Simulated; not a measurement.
Input

```yaml
crystal:
  lattice:
    - [-1.6293467146, 1.6293467146, 1.6293467146]
    - [1.6293467146, -1.6293467146, 1.6293467146]
    - [1.6293467146, 1.6293467146, -1.6293467146]
  atoms:
    - { symbol: Ag, position: [0.0, 0.0, 0.0] }
hamiltonian:
  xc: pbe
  pseudopotentials:
    kind: paw
    paw:
      Ag: "pseudopotentials/Ag.paw"
basis:
  ecutwfc: 420
  fft_grid_basis: typed
kpoints:
  mp_grid: { grid: [15, 15, 15], shift: [0, 0, 0] }
magnetization:
  spin_polarized: false
scf:
  occupations: { method: fermi_dirac, width: 0.1 }
  lower_state_search: "off"
output:
  stress: true
```

and its output:

```
Engine: dft, x86_64-unknown-linux-gnu
Pseudopotentials: kind: paw
Pseudopotential: Ag, paw, valence charge 19, recommended cutoff 420 eV (normal) 
Functional definition: PBE
  parameter kappa = 0.804
  parameter beta = 0.06672455060314922
  exchange = pbe_x(kappa = kappa, mu = beta*pi^2/3)
  correlation = pbe_c(beta = beta)
Crystal: 1 atoms, lattice volume = 17.302 Å³
Basis set: ecut = 420 eV, 321 PW (Γ)
Bands: 14, of which v1, the nominal top of the filled ones, is band 10 counted from 1 (9 counted from 0)
Symmetry: 48 space group operations
Space group: Im-3m (ITA 229), of the structure as read, at distance tolerance 2.6e-5 Å
k-points: 120 of 3375
Non-local potential: Ag, projectors of the file, l = 0: 3, l = 1: 2, l = 2: 2, l = 3: 1
PAW form: soft (Blöchl's): semilocal exchange-correlation on the pseudo side does not see the compensation charge
PAW one-centre angular grid: Ag, 590 points (default); XC on 64 Gauss nodes
Initial density: superposition of atomic densities (neutral atoms: chi_scale 0, normalization atom), corrected by the library's trained network
Initial wavefunctions: pseudopotential atomic-orbital guess
Functional: x = pbe(κ = 0.804, μ = 0.2195149727645171), c = pbe(β = 0.06672455060314922)
SCF iter   1: F=—  HF=-7590.522291 eV  |F-HF|=—  |Δ(HF+E_count)|=         —  Δρ=9.26e-4  dr2=3.01e-5  ethr=1.77e-3  ⟨swp⟩=4.6  Hψ=8210  notcnv=0
SCF iter   2: F=—  HF=-7590.522459 eV  |F-HF|=—  |Δ(HF+E_count)|=   1.68e-4  Δρ=5.04e-4  dr2=8.38e-6  ethr=1.58e-7  ⟨swp⟩=2.1  Hψ=3778  notcnv=0
SCF iter   3: F=—  HF=-7590.522492 eV  |F-HF|=—  |Δ(HF+E_count)|=   3.32e-5  Δρ=9.39e-5  dr2=7.21e-7  ethr=4.41e-8  ⟨swp⟩=2.0  Hψ=2353  notcnv=0
iter 4 did not close the SCF: its close was put off for the readings that it lacked (scf_convergence_deferred on its scf_iter line)
SCF iter   4: F=-7590.522493 eV  HF=-7590.522493 eV  |F-HF|=1.38e-8  |Δ(HF+E_count)|=   8.15e-7  Δρ=2.57e-5  dr2=5.90e-8  ethr=3.79e-9  ⟨swp⟩=2.0  Hψ=2321  notcnv=0
iter 5 did not close the SCF: its close was put off for the readings that it lacked (scf_convergence_deferred on its scf_iter line)
SCF iter   5: F=-7590.522493 eV  HF=-7590.522493 eV  |F-HF|=1.83e-9  |Δ(HF+E_count)|=   9.56e-9  Δρ=5.45e-6  dr2=4.03e-9  ethr=3.11e-10  ⟨swp⟩=2.0  Hψ=2617  notcnv=0
SCF iter   6: F=-7590.522493 eV  HF=-7590.522493 eV  |F-HF|=8.73e-11  |Δ(HF+E_count)|=   2.84e-9  Δρ=1.16e-6  dr2=1.74e-10  ethr=2.12e-11  ⟨swp⟩=2.0  Hψ=4759  notcnv=0
SCF 1 converged in 6 iterations: F = -7590.522493 eV  dr2 = 1.74e-10
SCF converged after 6 iterations
Free energy (F): -7590.522493 eV
Harris-Foulkes:  -7590.522493 eV  (|F-HF|=8.73e-11)
Internal energy: -7590.513346 eV  (E = F + TS)
E sigma→0 (E₀):  -7590.517919 eV
Entropy (-TS):   -0.009147 eV (-9.147 meV/atom)
Fermi energy:    17.060695 eV
--- Per-component energies (eV) ---
  E_band       = -239.469239
  E_kinetic    = 527.479653
  E_local      = -2216.270935  (includes V_loc(G=0)·N_el)
  E_nonlocal   = 79.949296
  E_hartree    = 1007.937214
  E_xc         = -184.982010
  E_vxc        = -235.057713  (∫ρ·V_xc dr)
  E_paw        = -3901.971894  (= ΣΔE_a)
  E_vpaw       = -411.443765  (= ΣTr[D̂ρ^β])
  E_aug_tail   = 0.000308  (compensation charges beyond the density's cutoff)
  E_ewald      = -2902.654978
  E_smearing   = -0.009147  (= −TS)
  E_closure    = 0.000000  (closes the sum)
  Σ components = -7590.522493   (vs F -7590.522493, Δ=0.00e0)
--- Stress (GPa, compression-positive) ---
        3.778340      -0.000000      -0.000000
       -0.000000       3.778340       0.000000
        0.000000      -0.000000       3.778340
  P = ⅓ Tr σ = 3.7783 GPa (37.783 kbar)
```

Launched by

```sh
dft run input.yaml --threads 1 --pin off --max-ram 3584MiB --backend cpu --events-out ev --progress --plain --runs-dir out
```

On 1 thread of Intel(R) Xeon(R) Platinum 8259CL CPU @ 2.50GHz (Skylake/Cascade Lake) (shared host) this took about 2.2 s of wall time and 2.2 s of CPU time.
